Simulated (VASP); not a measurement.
# NaH: MP2 pressure from two volumes

NaH, Fm-3m (no. 225), 2 atoms in the cell. HF, MP2 total energies; PAW potentials Na_sv_GW, H_GW (PBE set).

k mesh of the Hartree-Fock energy: 6 × 6 × 6; Volumes (share of the given one): 0.97, 1.03; Algorithm: canonical MP2.

## Input

INCAR.step1:
```
ALGO = Normal ; EDIFF = 1E-7
ENCUT = 500 ; GGA = PE
ISMEAR = 0 ; LASPH = T
LCHARG = F ; LREAL = F
LWAVE = T ; PREC = Accurate
SIGMA = 0.01
```

INCAR.step2:
```
AEXX = 1.0 ; AGGAC = 0.0
ALDAC = 0.0 ; ALGO = All
EDIFF = 1E-6 ; ENCUT = 500
GGA = PE ; HFRCUT = -1
ISMEAR = 0 ; KPAR = 4
LASPH = T ; LCHARG = F
LHFCALC = T ; LREAL = F
LWAVE = F ; PREC = Accurate
PRECFOCK = Fast ; SIGMA = 0.01
```

INCAR.step3:
```
ALGO = Normal ; EDIFF = 1E-6
ENCUT = 500 ; GGA = PE
ISMEAR = 0 ; LASPH = T
LCHARG = F ; LREAL = F
LWAVE = T ; PREC = Accurate
SIGMA = 0.01
```

INCAR.step4:
```
AEXX = 1.0 ; AGGAC = 0.0
ALDAC = 0.0 ; ALGO = All
EDIFF = 1E-7 ; ENCUT = 500
GGA = PE ; HFRCUT = -1
ISMEAR = 0 ; LASPH = T
LCHARG = F ; LHFCALC = T
LREAL = F ; LWAVE = T
PREC = Accurate ; PRECFOCK = Fast
SIGMA = 0.01
```

INCAR.step5, as INCAR.step4 but for:
```
- ALGO = All
- EDIFF = 1E-7
+ ALGO = Exact
+ EDIFF = 1E-8
+ NBANDS = 725
+ NELM = 1
```

INCAR.step6, as INCAR.step5 but for:
```
- ALGO = Exact
- HFRCUT = -1
- LWAVE = T
- NBANDS = 725
- NELM = 1
+ ALGO = MP2
+ LMAXFOCKAE = 4
+ LWAVE = F
+ NBANDS = 728
```

INCAR.step11, as INCAR.step6 but for:
```
- ALGO = MP2
- LMAXFOCKAE = 4
- LWAVE = F
- NBANDS = 728
+ ALGO = Exact
+ HFRCUT = -1
+ LWAVE = T
+ NBANDS = 754
+ NELM = 1
```

INCAR.step12, as INCAR.step11 but for:
```
- ALGO = Exact
- HFRCUT = -1
- LWAVE = T
- NBANDS = 754
- NELM = 1
+ ALGO = MP2
+ LMAXFOCKAE = 4
+ LWAVE = F
+ NBANDS = 756
```

KPOINTS.step1:
```
Automatic mesh
0
Gamma
  6 6 6
  0 0 0
```

KPOINTS.step3:
```
Automatic mesh
0
Gamma
  2 2 2
  0 0 0
```

POSCAR.step1:
```
NaH
1.0
    0.0000000000      2.4153518502      2.4153518502
    2.4153518502      0.0000000000      2.4153518502
    2.4153518502      2.4153518502      0.0000000000
Na H
1 1
Direct
    0.0000000000      0.0000000000      0.0000000000
    0.5000000000      0.5000000000      0.5000000000
```

POSCAR.step7:
```
NaH
1.0
    0.0000000000      2.4641599871      2.4641599871
    2.4641599871      0.0000000000      2.4641599871
    2.4641599871      2.4641599871      0.0000000000
Na H
1 1
Direct
    0.0000000000      0.0000000000      0.0000000000
    0.5000000000      0.5000000000      0.5000000000
```

Commands (each step's output is kept before the next begins):
```
cat potpaw_PBE.64/Na_sv_GW/POTCAR potpaw_PBE.64/H_GW/POTCAR > POTCAR
cp INCAR.step1 INCAR
cp KPOINTS.step1 KPOINTS
cp POSCAR.step1 POSCAR
mpirun -np 4 vasp_std > vasp.out
cp INCAR.step2 INCAR
mpirun -np 4 vasp_std > vasp.out
rm WAVECAR CHG
cp INCAR.step3 INCAR
cp KPOINTS.step3 KPOINTS
mpirun -np 4 vasp_std > vasp.out
cp INCAR.step4 INCAR
mpirun -np 4 vasp_std > vasp.out
cp INCAR.step5 INCAR
mpirun -np 4 vasp_std > vasp.out
cp INCAR.step6 INCAR
mpirun -np 4 vasp_std > vasp.out
rm WAVECAR CHG
cp INCAR.step1 INCAR
cp KPOINTS.step1 KPOINTS
cp POSCAR.step7 POSCAR
mpirun -np 4 vasp_std > vasp.out
cp INCAR.step2 INCAR
mpirun -np 4 vasp_std > vasp.out
rm WAVECAR CHG
cp INCAR.step3 INCAR
cp KPOINTS.step3 KPOINTS
mpirun -np 4 vasp_std > vasp.out
cp INCAR.step4 INCAR
mpirun -np 4 vasp_std > vasp.out
cp INCAR.step11 INCAR
mpirun -np 4 vasp_std > vasp.out
cp INCAR.step12 INCAR
mpirun -np 4 vasp_std > vasp.out
```

## Result

- MP2 pressure (GPa): -1.9
- Pressure in Hartree-Fock (GPa): 0.7
- Volumes (Å³/atom): 14.091, 14.963
- Energy, smaller less larger volume (meV/atom): -10.5
- Pressure from correlation alone (GPa): -2.6

The pressure is the energy difference between the two volumes (0.97 and 1.03 of the given one) over their difference.

VASP 6.6.1 took 636 s on 4 cores (AMD EPYC 9R45 (Zen 5)), a shared host.
